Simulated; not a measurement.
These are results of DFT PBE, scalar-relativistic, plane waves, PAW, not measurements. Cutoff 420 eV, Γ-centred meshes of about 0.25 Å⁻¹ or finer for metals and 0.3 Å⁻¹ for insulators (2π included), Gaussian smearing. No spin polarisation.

A search over trial structures of Nb₂SiO₂ gave this relaxed cell.

```cif
data_structure
_symmetry_space_group_name_H-M 'P 1'
_symmetry_Int_Tables_number 1
_cell_length_a 5.8998
_cell_length_b 5.8998
_cell_length_c 5.8998
_cell_angle_alpha 145.984
_cell_angle_beta 145.984
_cell_angle_gamma 48.870
_cell_volume 63.98
loop_
_atom_site_label
_atom_site_type_symbol
_atom_site_fract_x
_atom_site_fract_y
_atom_site_fract_z
_atom_site_occupancy
Nb1 Nb 0.36627 0.36627 0.00000 1
Nb2 Nb 0.63374 0.63374 0.00000 1
Si1 Si 0.00000 0.00000 0.00000 1
O1 O 0.75000 0.25000 0.50000 1
O2 O 0.25000 0.75000 0.50000 1
```

Task: Does it survive phonon and random-displacement tests?

Result: As far as tested, yes. The phonons at Γ show no imaginary mode. (Phonon run: 12×12×12 k mesh, Gaussian smearing of 0.10 eV.) After random moves of the atoms it relaxes back. Other q points weren't tested. The optical modes at Γ run from 167 to 590 cm⁻¹. Nb has 4 O at 2.13 Å, 4 Si at 2.83 Å and 1 Nb at 2.87 Å; Si has 8 Nb at 2.83 Å and 8 O at 3.19 Å; O has 4 Nb at 2.13 Å, 4 O at 2.44 Å and 4 Si at 3.19 Å.

Phonons of metals hang on the k mesh and the smearing.

Wall-clock times, where recorded: PBE cell relaxation (5 atoms), 52 s on one thread; PBE phonon run, 2.3 min on 3 threads. They ran on Intel Xeon Platinum 8488C (Sapphire Rapids). Launch command of the longer: `dft run input.yaml --threads 3 --pin off --max-ram 7680MiB --backend cpu --events-out ev --progress --plain --runs-dir out`. This isn't a like-for-like benchmark. The hosts were shared, and the program was a development build.
